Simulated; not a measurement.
Input

```yaml
crystal:
  lattice:
    - [2.6967774931, 0.0, 0.0]
    - [-1.3483887465, 2.3354778174, 0.0]
    - [0.0, 0.0, 10.1053394489]
  atoms:
    - { symbol: Zn, position: [1.0, 0.0, 1.0] }
    - { symbol: Zn, position: [1.0, 1.0, 0.5] }
    - { symbol: Zn, position: [0.3333333333, 0.6666666667, 0.25] }
    - { symbol: Zn, position: [0.6666666667, 0.3333333333, 0.75] }
hamiltonian:
  xc: rpbe
  pseudopotentials:
    kind: paw
    paw:
      Zn: "pseudopotentials/Zn.paw"
basis:
  ecutwfc: 420
  fft_grid_basis: typed
kpoints:
  mp_grid: { grid: [18, 18, 4], shift: [0, 0, 0] }
magnetization:
  spin_polarized: false
scf:
  occupations: { method: fermi_dirac, width: 0.1 }
output:
  write_density: true
  write_potential: true
  elf: true
  volumetric_format: npy
```

Output

```
Engine: dft, aarch64-unknown-linux-gnu
Pseudopotentials: kind: paw
Pseudopotential: Zn, paw, valence charge 12, recommended cutoff 420 eV (normal) 
Functional definition: RPBE
  parameter kappa = 0.804
  parameter beta = 0.06672455060314922
  exchange = rpbe_x(kappa = kappa, mu = beta*pi^2/3)
  correlation = pbe_c(beta = beta)
Crystal: 4 atoms, lattice volume = 63.646 Å³
Basis set: ecut = 420 eV, 1263 PW (Γ)
Bands: 29, of which v1, the nominal top of the filled ones, is band 24 counted from 1 (23 counted from 0)
Symmetry: 24 space group operations
Space group: P63/mmc (ITA 194), of the structure as read, at distance tolerance 4.0e-5 Å
k-points: 111 of 1296
Non-local potential: Zn, projectors of the file, l = 0: 2, l = 1: 2, l = 2: 3, l = 3: 1
PAW form: soft (Blöchl's): semilocal exchange-correlation on the pseudo side does not see the compensation charge
PAW frozen core: Zn, regenerated for the run's functional, and the local potential with it (the file was generated under x = pbe(κ = 0.804, μ = 0.2195149727645171), c = pbe(β = 0.06672455060314922))
PAW one-centre angular grid: Zn, 590 points (default); XC on 64 Gauss nodes
Initial density: superposition of atomic densities (neutral atoms: chi_scale 0, normalization atom), corrected by the library's trained network
Initial wavefunctions: pseudopotential atomic-orbital guess
Functional: x = rpbe, c = pbe(β = 0.06672455060314922)
SCF iter   1: F=—  HF=-13297.754390 eV  |F-HF|=—  |Δ(HF+E_count)|=         —  Δρ=6.26e-3  dr2=1.12e-2  ethr=1.77e-3  ⟨swp⟩=5.8  Hψ=13548  notcnv=0
SCF iter   2: F=—  HF=-13297.750930 eV  |F-HF|=—  |Δ(HF+E_count)|=   3.46e-3  Δρ=1.79e-3  dr2=1.59e-3  ethr=2.34e-5  ⟨swp⟩=2.0  Hψ=6759  notcnv=0
SCF iter   3: F=—  HF=-13297.749760 eV  |F-HF|=—  |Δ(HF+E_count)|=   1.17e-3  Δρ=7.86e-4  dr2=2.34e-4  ethr=3.31e-6  ⟨swp⟩=2.0  Hψ=5817  notcnv=0
SCF iter   4: F=—  HF=-13297.749889 eV  |F-HF|=—  |Δ(HF+E_count)|=   1.30e-4  Δρ=4.51e-4  dr2=1.67e-4  ethr=4.88e-7  ⟨swp⟩=2.0  Hψ=5908  notcnv=0
SCF iter   5: F=—  HF=-13297.749845 eV  |F-HF|=—  |Δ(HF+E_count)|=   4.48e-5  Δρ=1.71e-4  dr2=9.37e-6  ethr=3.48e-7  ⟨swp⟩=2.1  Hψ=5299  notcnv=0
SCF iter   6: F=—  HF=-13297.749841 eV  |F-HF|=—  |Δ(HF+E_count)|=   3.81e-6  Δρ=1.96e-5  dr2=1.60e-7  ethr=1.95e-8  ⟨swp⟩=2.0  Hψ=5801  notcnv=0
SCF iter   7: F=—  HF=-13297.749841 eV  |F-HF|=—  |Δ(HF+E_count)|=   2.52e-7  Δρ=2.41e-5  dr2=1.84e-7  ethr=2.08e-10  ⟨swp⟩=4.5  Hψ=11902  notcnv=0
SCF iter   8: F=-13297.749841 eV  HF=-13297.749841 eV  |F-HF|=3.32e-8  |Δ(HF+E_count)|=   5.13e-8  Δρ=9.61e-6  dr2=3.14e-8  ethr=2.08e-10  ⟨swp⟩=1.6  Hψ=9852  notcnv=0
SCF 1 converged in 8 iterations: F = -13297.749841 eV  dr2 = 3.14e-8
SCF converged after 8 iterations
Free energy (F): -13297.749841 eV
Harris-Foulkes:  -13297.749841 eV  (|F-HF|=3.32e-8)
Internal energy: -13297.716632 eV  (E = F + TS)
E sigma→0 (E₀):  -13297.733236 eV
Entropy (-TS):   -0.033209 eV (-8.302 meV/atom)
Fermi energy:    10.612042 eV
--- Per-component energies (eV) ---
  E_band       = 175.543091
  E_kinetic    = 521.340896
  E_local      = -6269.135189  (includes V_loc(G=0)·N_el)
  E_nonlocal   = 2443.086070
  E_hartree    = 2627.245299
  E_xc         = -550.805747
  E_vxc        = -206.525982  (∫ρ·V_xc dr)
  E_paw        = -7321.509703  (= ΣΔE_a)
  E_vpaw       = -1567.730283  (= ΣTr[D̂ρ^β])
  E_aug_tail   = -0.001403  (compensation charges beyond the density's cutoff)
  E_ewald      = -4747.640875
  E_core_change = -0.295980  (= ΣΔE_core)
  E_smearing   = -0.033209  (= −TS)
  E_closure    = -0.000000  (closes the sum)
  Σ components = -13297.749841   (vs F -13297.749841, Δ=0.00e0)
--- Band table (eV; the first three rows and the last of 111) ---
  k-point 0: bands = ["0.4853", "1.6696", "1.6729", "2.1274", "2.7633", "2.9775", "2.9775", "2.9839", "2.9839", "3.0125", "3.0125", "3.0188", "3.0188", "3.0721", "3.0810", "3.3494", "3.3494", "3.4374", "3.4374", "3.4399", "3.4399", "3.5295", "3.5295", "7.0635", "7.3930", "14.8126", "14.8129", "23.4161", "26.9309"]
  k-point 1: bands = ["0.5749", "1.2353", "1.9645", "2.1193", "2.7664", "2.8526", "2.9794", "2.9794", "2.9843", "2.9843", "3.0119", "3.0119", "3.0167", "3.0167", "3.3566", "3.3566", "3.4052", "3.4052", "3.4726", "3.4726", "3.5223", "3.5223", "3.6387", "5.7835", "8.8698", "12.6664", "17.1043", "21.9065", "27.7084"]
  k-point 2: bands = ["0.8360", "0.8360", "2.0824", "2.0824", "2.7842", "2.7842", "2.9829", "2.9829", "2.9829", "2.9829", "3.0130", "3.0130", "3.0130", "3.0130", "3.3765", "3.3765", "3.3765", "3.3765", "3.5021", "3.5021", "3.5021", "3.5021", "4.5735", "4.5735", "10.6810", "10.6810", "19.5074", "19.5074", "27.9069"]
  k-point 110: bands = ["2.7043", "2.7043", "2.7982", "2.7982", "2.8608", "2.8608", "2.8825", "2.8825", "2.9951", "2.9951", "3.0097", "3.0097", "3.1655", "3.1655", "3.2462", "3.2462", "3.4682", "3.4682", "3.4895", "3.4895", "10.9013", "10.9013", "10.9997", "10.9997", "11.0717", "11.0717", "13.5425", "13.5425", "13.9587"]
```

Timing: the run behind this (4 atoms in its input) took 7.3 s (wall time) on 2 threads (processor not recorded). The program was a development build.
